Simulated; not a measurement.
**CaC2-type LaC2**

Level of theory: DFT, PBE, scalar-relativistic, no spin polarisation; plane waves to 420 eV with PAW datasets, 12×12×12 k-mesh, Gaussian smearing of 0.05 eV; PAW files: the program's generated set soft_2.

```yaml
crystal:
  lattice:
    - [-1.97641, 1.97641, 3.28562]
    - [1.97641, -1.97641, 3.28562]
    - [1.97641, 1.97641, -3.28562]
  atoms:
    - { symbol: La, position: [0.00000, 0.00000, 0.00000] }
    - { symbol: C, position: [0.40145, 0.40145, 0.00000] }
    - { symbol: C, position: [0.59855, 0.59855, 0.00000] }
```

The start was a prototype's sites filled with these elements; the Crystallography Open Database holds the compound in this structure.

The cell is relaxed to zero pressure at this level.

The cell has space group I4/mmm (read at 0.01 Å). In it the stress is -0.01, -0.01, 0.02, 0.00, 0.00, 0.00 GPa and the largest force component 0.004 eV/Å. Each change below starts from this cell, without further relaxation. Stress is in GPa, positive in compression, in the order xx, yy, zz, yz, xz, xy; energies are counted from the cell above and are free energies with the smearing's entropy, which match forces and stress in a metal.

One atom was moved along a Cartesian axis, and these forces appeared. Which atom, and about how far?
```tsv
atom	Fx (eV/Å)	Fy	Fz
La1	0.000	0.000	0.081
C2	0.000	0.000	1.093
C3	0.000	0.000	-1.174
```

Atom 3 (C) is moved by 0.02 Å along z; the energy changes by 11.9 meV per cell.

What happens when atom 1 (La) is moved by 0.08 Å along z?

The energy changes by 25.3 meV per cell, and the force on it along the shift is -0.637 eV/Å (−F/u = 7.97 eV/Å²). Stress: 0.00, 0.00, 0.79, 0.00, 0.00, 0.00.
```
atom  Fx (eV/Å)     Fy      Fz
 La1      0.000  0.000  -0.637
  C2      0.000  0.000   0.357
  C3      0.000  0.000   0.280
```
In a harmonic crystal the energy would rise by −½F·u = ½ × 7.97 × 0.08² eV = 25.5 meV, which matches.

A single strain component, atoms carried along, gave the stress 0.05, 0.05, 0.08, 0.00, 0.00, 1.08. Which component, and about how large?

An engineering strain of -2 % in xy; the energy changes by 3.5 meV per cell.

What stress follows from an engineering strain of 2 % in xx, atoms carried along?

-2.47, -1.46, -0.46, 0.00, 0.00, 0.00 GPa; the energy changes by 8.0 meV per cell.
The change of the stress over the strain gives a clamped-atom stiffness of about 123 GPa for this component, a secant value that lies under the elastic constant in tension and over it in compression, by several per cent for each per cent of strain.
In a harmonic crystal the energy would rise by V(½Cε² − σ₀ε), with σ₀ the stress of the unstrained cell, = 8.0 meV, which matches.

All atoms and the cell are disturbed at random:
```xyz
3
Lattice="-2.0444 1.9987 3.3194 1.9835 -1.9572 3.2578 2.0400 1.9529 -3.2945" Properties=species:S:1:pos:R:3 pbc="T T T"
La   -0.1575   -0.0698   -0.0468
C    -0.0126   -0.0493    2.5607
C     0.1092    0.1606    4.0633
```
Give the energy change, the stress and the forces.

1230.4 meV per cell; stress -1.02, 1.07, -24.12, -4.24, -2.63, 1.95 GPa.
```
atom  Fx (eV/Å)      Fy      Fz
 La1      0.959   0.545   0.562
  C2      0.393   1.128   6.399
  C3     -1.351  -1.673  -6.960
```

All atoms and the cell are disturbed at random:
```xyz
3
Lattice="-2.0027 2.0023 3.3889 1.9431 -1.9365 3.3135 1.9846 1.9185 -3.3494" Properties=species:S:1:pos:R:3 pbc="T T T"
La   -0.0130   -0.0094   -0.0455
C    -0.0282   -0.0190    2.7773
C    -0.0183    0.0941    3.9707
```
Give the energy change, the stress and the forces.

402.5 meV per cell; stress 0.99, 1.52, 21.94, 3.01, 0.53, 0.58 GPa.
```tsv
atom	Fx (eV/Å)	Fy	Fz
La1	0.129	0.108	0.350
C2	-0.026	-0.537	-8.002
C3	-0.104	0.429	7.652
```

These numbers lack spin–orbit coupling. The cell is a metal with an odd number of electrons, and spin polarisation wasn't tried.

Run times: 7 timed runs behind this (PBE single point; inputs of 3 atoms) took 6.4 to 34 s of wall time each (median 9.7 s), on 2 threads of Intel Xeon Platinum 8175M (Skylake/Cascade Lake). Launch command: `dft run input.yaml --threads 2 --pin off --max-ram 3072MiB --backend cpu --events-out ev --progress --plain --runs-dir out`. The hosts were shared, so the times are rough. The program was a development build.
